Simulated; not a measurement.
## Which starts lead to the lowest Li2NiCl4 cell?

Method: DFT PBE, scalar-relativistic, plane waves, PAW. The screen uses 420 eV, coarse Γ-centred meshes (up to 0.6 Å⁻¹ on the start cell), Gaussian smearing of 0.15 eV, tolerances of 0.08 eV/Å and 0.8 GPa and 16 steps at most, with the symmetry of each start kept. Magnetic atoms start with parallel moments. Energies are free energies per atom, good to about 0.1 eV/atom between metallic cells, end volumes are rough, and groups of ends are read at 0.1 Å.

The candidates are structure types from databases with the species swapped, elements ordered on the sites of database types, cells proposed by chemical analogy and random cells on Wyckoff sites, with guessed sizes. Not shown: 6 further candidates, unfinished, in doubt or set aside.

```tsv
#	made from	sites	V start (Å³/atom)
1	proposed by analogy (Pbam)	Li 4h; Ni 2a; Cl 4g, 4h	20.1
2	random sites (I4/mmm)	Li 4e; Ni 2b; Cl 8h	24.4
3	K2CuF4 cell (Cmmm)	Li 4j; Ni 2a; Cl 2b, 2d, 4i	17.2
4	random sites (P6/mmm)	Li 2d; Ni 1a; Cl 2e, 2c	22.1
5	random sites (Cmmm)	Li 4i; Ni 2a; Cl 4f, 4l	20.9
6	random sites (P6mm)	Li 2b; Ni 1a; Cl 1a, 3c	21.3
7	random sites (P4/mmm)	Li 1a, 1b; Ni 1c; Cl 2g, 2e	21.4
8	proposed by analogy (Fd-3m)	Li 16d; Ni 8a; Cl 32e	20.1
9	Li2FeBr4 cell (Cmmm)	Li 4f; Ni 2a; Cl 4h, 4i	20.3
10	ordering on the Zr3Se4 type (Cmmm)	Li 4e; Ni 2d; Cl 4j, 4g	21.1
11	random sites (P4mm)	Li 1a, 1b; Ni 1b; Cl 4d	23.2
12	random sites (P-6m2)	Li 1a, 1e; Ni 1b; Cl 2i, 2g	20.9
13	random sites (P6/mmm)	Li 2d; Ni 1b; Cl 2e, 2c	25.2
14	proposed by analogy (Cmmm)	Li 4f; Ni 2a; Cl 4i, 4h	20.1
15	random sites (F-43m)	Li 4b, 4c; Ni 4d; Cl 16e	25.7
```

Question: Which candidates end lowest after the short relaxation, and how do the others rank?

Answer: The lowest end has space group Cmmm (No. 65) and 19.2 Å³/atom; candidates 1, 9, 10 and 14 all fall into it. The lowest start before relaxing, candidate 14, is one of them. 1 other end lies within 0.1 eV/atom of it, so the top isn't resolved yet.

```
 #  E start (eV/atom)  E end (eV/atom)  end group  V end (Å³/atom)       finished  same end as
 9               0.02             0.00       Cmmm             19.2            yes            -
10               0.18             0.00       Cmmm             19.2            yes            9
14               0.02             0.00       Cmmm             19.2            yes            9
 1               0.07             0.00       Cmmm             19.3            yes            9
 8               0.12             0.10      Fd-3m             20.1            yes            -
 3               0.58             0.30       Cmmm             22.4            yes            -
 2               0.83             0.36     I4/mmm             23.6            yes            -
11               2.69             0.72       P4mm             27.5  stopped early            -
12               1.47             0.72      P-6m2             42.0            yes            -
 4               1.14             0.78     P6/mmm             21.0            yes            -
13               1.23             0.99     P6/mmm             24.9            yes            -
 5               2.16             1.04       Cmmm             27.4            yes            -
 7               1.57             1.09     P4/mmm             28.1            yes            -
 6               4.00             1.15       P6mm             29.9  stopped early            -
15               1.56             1.31      F-43m             28.2            yes            -
```

Energies count from the lowest end; groups are read at 0.1 Å. Cells stopped early, at the step cap or the time limit, are upper bounds. Ends are matched loosely, so a merged end can be a slightly distorted copy, and ends listed apart can be strained forms of one structure.

Weakly bound directions are ill-defined at this level, which has no dispersion term (Cmmm at 22.4 Å³/atom), and this can change margins and order among such cells. No Hubbard U is applied to the 3d shell of Ni. Other magnetic orders may lie lower. The runs shown took about 14 CPU minutes on Intel(R) Xeon(R) 6975P-C (Granite Rapids), a shared host. Some types were kept out of the candidates beforehand, so the set may lack a known form.
